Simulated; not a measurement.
# ScF3: rattling a relaxed structure

The structure comes from a generated guess, relaxed at this level; another structure or a mixture of phases may lie lower.

All numbers below come from an electronic-structure code, DFT PBE, scalar-relativistic, plane waves, PAW. Plane waves to 420 eV, a k mesh through Γ of 6×6×6 on the computed 8-atom cell and Gaussian smearing (0.02 eV); no spin polarisation.

The cell below (8 atoms, space group P6_322 (No. 182)) is relaxed within its symmetry.

```xyz
8
Lattice="5.2082 0.0000 0.0000 -2.6041 4.5105 0.0000 0.0000 0.0000 4.8921" Properties=species:S:1:pos:R:3 pbc="T T T"
Sc    0.0000    3.0070    3.6691
Sc    2.6041    1.5035    1.2230
F    -1.6216    2.8087    2.4460
F     0.9825    1.7018    2.4460
F     3.2432    0.0000    2.4460
F    -0.9825    1.7018    0.0000
F     1.6216    2.8087    0.0000
F     1.9651    0.0000    0.0000
```

For the test it was strained at random (σ = 1.5 % a component), the atoms were moved at random (σ = 0.10 Å), and all was relaxed again on a coarse 4×3×3 mesh (in the run’s order of axes) with 0.10 eV smearing, with no symmetry imposed.

Question: Does it come back?

Answer: It returns, within 1 meV/atom of the unmoved cell on that mesh and with the same symmetry when read at 0.1 Å (C2 at 0.01 Å, so small strains and shifts remain). So it is stable against the distortions that fit this cell and that this random move excites. Modes that don't fit the cell aren't tested.

Wall times with 8 atoms in the input, where recorded: PBE single point, 3.3 s; PBE cell relaxation (2 runs), 35 to 74 s each. They ran on one thread of Arm Neoverse V1. Launch command: `dft run input.yaml --threads 1 --pin off --max-ram 2560MiB --backend cpu --events-out ev --progress --plain --runs-dir out`. Each time covers all that its run computed. The hosts were shared, so the times are rough. The program was a development build.
